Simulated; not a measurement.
Theory: DFT PBE, scalar-relativistic, plane waves, PAW. All cells share a 420 eV cutoff and Γ-centred k meshes spaced about 0.3 Å⁻¹ or finer (0.25 for metals, 2π included). No spin polarisation in the final relaxations.

Temperature and zero-point effects are left out. All come from trial cells, and lower structures may exist.

Question: These unrelaxed guesses for SiO are each relaxed within their symmetry. Order them by the energy at which they end, lowest first.
A.

```xyz
4
Lattice="-1.9250 2.3500 2.6500 1.9250 -2.3500 2.6500 1.9250 2.3500 -2.6500" Properties=species:S:1:pos:R:3 pbc="T T T"
Si    0.0000    1.1750    3.2330
Si    1.9250    1.1750    2.0670
O     1.0780    2.3500    1.3250
O     2.7720    0.0000    1.3250
```

B.

```xyz
8
Lattice="8.6700 0.0000 0.0000 0.0000 3.0100 0.0000 0.0000 0.0000 3.5600" Properties=species:S:1:pos:R:3 pbc="T T T"
Si    5.3884    0.7525    1.4026
Si    7.6166    2.2575    3.1826
Si    1.0534    0.7525    0.3774
Si    3.2816    2.2575    2.1574
O     7.3565    0.7525    1.7907
O     5.6485    2.2575    0.0107
O     3.0215    0.7525    3.5493
O     1.3135    2.2575    1.7693
```

C.

```xyz
8
Lattice="3.9000 0.0000 0.0000 0.0000 3.9000 0.0000 0.0000 0.0000 6.7000" Properties=species:S:1:pos:R:3 pbc="T T T"
Si    0.0000    0.0000    0.0000
Si    0.0000    1.9500    4.6498
Si    1.9500    0.0000    2.0502
Si    1.9500    1.9500    3.3500
O     2.8860    3.1200    0.9514
O     0.7800    2.8860    5.7486
O     3.1200    1.0140    5.7486
O     1.0140    0.7800    0.9514
```

Answer: A (ends in Imma, 0 meV/atom), C (ends in P-4, 74 meV/atom), B (ends in Pnma, 0.44 eV/atom).

Kohn–Sham gaps at this level usually fall short of measured ones. With atoms moved at random, P-4 came back. The Imma cell has imaginary phonons, to 158i cm⁻¹ on its k mesh, which in a cell without a gap can be an artefact. Without a clear test, and held by symmetry: Pnma. Bands overlap only slightly here, and a semilocal functional can close a small real gap. Some types were kept out of the candidates beforehand, so the set may lack a known form.

Timing: 6 of the runs behind this (inputs of 4 to 8 atoms; 1 unconverged or failed) lasted 42 s to 7.4 min of wall time each (median 81 s), on one thread of Arm Neoverse V2. Launch command: `dft run input.yaml --threads 1 --pin off --max-ram 2560MiB --backend cpu --events-out ev --progress --plain --runs-dir out`. The hosts were shared with other jobs. The program was a development build.
